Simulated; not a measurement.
BeTe, h-MgO type (it has left that coordination), relaxed with r2SCAN, was run in a plane-wave code under altered settings. All numbers are computed, without spin polarisation but where a row says otherwise.

```
Be Te
1.0
     4.03085    0.00000    0.00000
    -2.01543    3.49082    0.00000
     0.00000    0.00000    8.14405
Be Te
2 2
Direct
  0.33333 0.66667 0.25000
  0.66667 0.33333 0.75000
  0.66667 0.33333 0.25000
  0.33333 0.66667 0.75000
```

The base run's other keys:
```yaml
kpoints:
  mp_grid: { grid: [6, 6, 2] }
hamiltonian:
  xc: pbe
scf:
  occupations: { method: fixed }
  n_extra_bands: 5
```

It takes 7 iterations with 2259 plane waves at 420 eV and 14 k points, and leaves a mean stress of +0.29 GPa. The gap over this mesh is 2.729 eV. It ran on 4 threads of Arm Neoverse N1, on a shared host.

Outcomes, with energy and stress as changes against the base:
```
                               setting    outcome  ΔF (meV/atom)  Δ mean stress (GPa)  gap on the mesh (eV)  iterations  wall time
    kpoints.mp_grid.shift: [0, 0, 0.5]  converged           +0.2                +0.02                 2.714           7     0.84 s
           scf.occupations: cold 0.001  converged            0.0                 0.00                 2.729           7      1.3 s
                    scf.mixing.ndim: 1  converged            0.0                 0.00                 2.729          18      1.8 s
         scf.occupations: gaussian 0.5  converged            0.0                 0.00                 2.729           7      1.2 s
       scf.mixing.preconditioner: none  converged            0.0                 0.00                 2.729           6      1.1 s
       scf.occupations: gaussian 0.001  converged            0.0                 0.00                 2.729           7      1.3 s
        crystal.symmetry.detect: false  converged            0.0                 0.00                 2.729           7        4 s
  scf.convergence.dr2_threshold: 1e-12  converged            0.0                 0.00                 2.729          10      1.5 s
scf.occupations: methfessel_paxton 0.2  converged            0.0                 0.00                 2.729           7      1.4 s
                      basis.xc_grid: 1  converged            0.0                 0.00                 2.729           7      1.2 s
                    basis.ecutwfc: 750  converged           -0.5                 0.00                 2.728           7      2.4 s
                        accuracy: high  converged            0.0                 0.00                 2.729           9      1.5 s
               basis.ecutrho_ratio: 12  converged            0.0                 0.00                 2.729           7      1.6 s
       kpoints.mp_grid.grid: [0, 4, 4]    refused              –                    –                     –           –     0.07 s
```
A dash marks a value that wasn't obtained or can't be compared. Stress is positive in compression. The base took 1.2 s.

- kpoints.mp_grid.shift: [0, 0, 0.5]. The free energy moves by +0.2 meV an atom, the mean stress by +0.02 GPa and the gap on the mesh by -0.014 eV (to 2.714).
- kpoints.mp_grid.grid: [0, 4, 4]. It is rejected at once. Error: invalid value for `kpoints.mp_grid.grid`: each dimension must be in 1..=255

Within 1 meV an atom, 0.1 GPa and 0.005 eV of the base stay: scf.occupations: cold 0.001; scf.mixing.ndim: 1; scf.occupations: gaussian 0.5; scf.mixing.preconditioner: none; scf.occupations: gaussian 0.001; crystal.symmetry.detect: false; scf.convergence.dr2_threshold: 1e-12; scf.occupations: methfessel_paxton 0.2; basis.xc_grid: 1; basis.ecutwfc: 750; accuracy: high; basis.ecutrho_ratio: 12.

No spin-orbit coupling is included; it can move band edges with weight on the heavy atoms by tenths of an eV.
